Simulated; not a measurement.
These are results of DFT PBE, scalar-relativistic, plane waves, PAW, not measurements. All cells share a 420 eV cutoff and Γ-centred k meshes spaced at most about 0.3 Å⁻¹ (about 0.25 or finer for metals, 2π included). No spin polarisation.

Each guess is relaxed in cell and atoms at zero pressure, on a coarse mesh first where it starts far from rest and then on a converged one. The steps can't lower the symmetry of the start, but it can rise. Energies are static (0 K, no zero-point motion).

Two unrelaxed guesses for Sn3TeO2:

A.

```xyz
6
Lattice="5.8063 0.0000 0.0000 -2.9031 5.0284 0.0000 0.0000 0.0000 4.9627" Properties=species:S:1:pos:R:3 pbc="T T T"
Sn    2.9031    0.0000    0.0000
Sn   -1.4516    2.5142    0.0000
Sn    1.4516    2.5142    0.0000
Te    0.0000    0.0000    2.4813
O     2.9032    1.6761    1.6129
O     0.0000    3.3523    3.3498
```

B.

```xyz
6
Lattice="4.2681 0.0000 0.0000 -2.1340 3.6963 0.0000 0.0000 0.0000 8.5484" Properties=species:S:1:pos:R:3 pbc="T T T"
Sn    0.0000    0.0000    4.2742
Sn    0.0000    2.4642    0.0000
Sn    0.0000    2.4642    4.2742
Te    0.0000    0.0000    0.0000
O     2.1341    1.2321    2.0315
O     2.1341    1.2321    6.5169
```

**Question.** Where do they end, and which end is lower?

**Answer.** A ends lower, by 0.48 eV/atom. A: P-3m1 at 24.1 Å³/atom → P6/mmm at 21.3 Å³/atom; B: P-6m2 at 22.5 Å³/atom → P-6m2 at 24.8 Å³/atom. The shortest distance is 2.55 Å (Sn–O) in the end of A and 1.35 Å (O–O) in the end of B. The end of B holds O–O pairs (shortest 1.35 Å, as in superoxide); in the end of A the shortest O–O distance is 3.36 Å. End of A. Conventional cell: a = 6.635 Å, c = 3.356 Å. Sn has 4 O at 2.55 Å, 6 Sn at 3.32–3.36 Å and 4 Te at 3.72 Å; Te is surrounded by 2 Te at 3.36 Å, 12 Sn at 3.72 Å and 6 O at 3.83 Å; O is surrounded by 6 Sn at 2.55 Å, 2 O at 3.36 Å, 3 Te at 3.83 Å and 3 O at 3.83 Å. End of B. Conventional cell: a = 5.209 Å, c = 6.332 Å. Sn on its first site is surrounded by 3 Sn at 3.01 Å, 6 O at 3.08 Å and 2 Te at 3.17 Å; around Te lie 5 Sn at 3.01–3.17 Å; O is surrounded by 1 O at 1.35 Å and 6 Sn at 3.08 Å; 2 more sites not described.

Ends held by symmetry can be saddle points. These runs have no spin–orbit coupling, which can matter for Te.
